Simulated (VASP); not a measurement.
# Cs: density of states

Cs, Im-3m (no. 229), 1 atom in the cell. RPBE; PAW potentials Cs_sv (PBE set).

What the run is for: density of states.

## Input

INCAR.step1:
```
GGA = RP
ISMEAR = 1
SIGMA = 0.1
LWAVE = F
LCHARG = T
NBANDS = 18
PREC = Accurate
LASPH = T
LREAL = F
ALGO = Normal
EDIFF = 1E-6
NELM = 120
GGA_COMPAT = F
ENCUT = 440
```

INCAR.step2:
```
GGA = RP
ISMEAR = -5
LWAVE = F
LCHARG = F
NBANDS = 18
PREC = Accurate
LASPH = T
LREAL = F
ALGO = Normal
EDIFF = 1E-6
NELM = 120
GGA_COMPAT = F
ENCUT = 440
NEDOS = 4001
LORBIT = 11
EMIN = -16.5576
EMAX = 8.4424
ICHARG = 11
```

KPOINTS.step1:
```
k-points
0
Gamma
  7 7 7
```

KPOINTS.step2:
```
Automatic mesh
0
Gamma
  15 15 15
  0 0 0
```

POSCAR:
```
Cs
1.0
   -3.1284650614      3.1284650614      3.1284650614
    3.1284650614     -3.1284650614      3.1284650614
    3.1284650614      3.1284650614     -3.1284650614
Cs
1
Direct
    0.0000000000      0.0000000000      0.0000000000
```

Commands (each step's output is kept before the next begins):
```
cat potpaw_PBE.64/Cs_sv/POTCAR > POTCAR
cp INCAR.step1 INCAR
cp KPOINTS.step1 KPOINTS
mpirun -np 1 vasp_std > vasp.out
cp INCAR.step2 INCAR
cp KPOINTS.step2 KPOINTS
mpirun -np 1 vasp_std > vasp.out
```

## Result

- States at the Fermi level (1/eV/atom): 1.373
- Gap on the mesh (eV): 0.000
- Fermi level (eV): 0.452

Limits: Spin-orbit coupling is off, though it shifts bands of the heavy elements by a tenth of an eV or more.

VASP 6.6.1 took 45 s on 1 core (Intel Xeon 6975P-C (Granite Rapids)), a shared host.
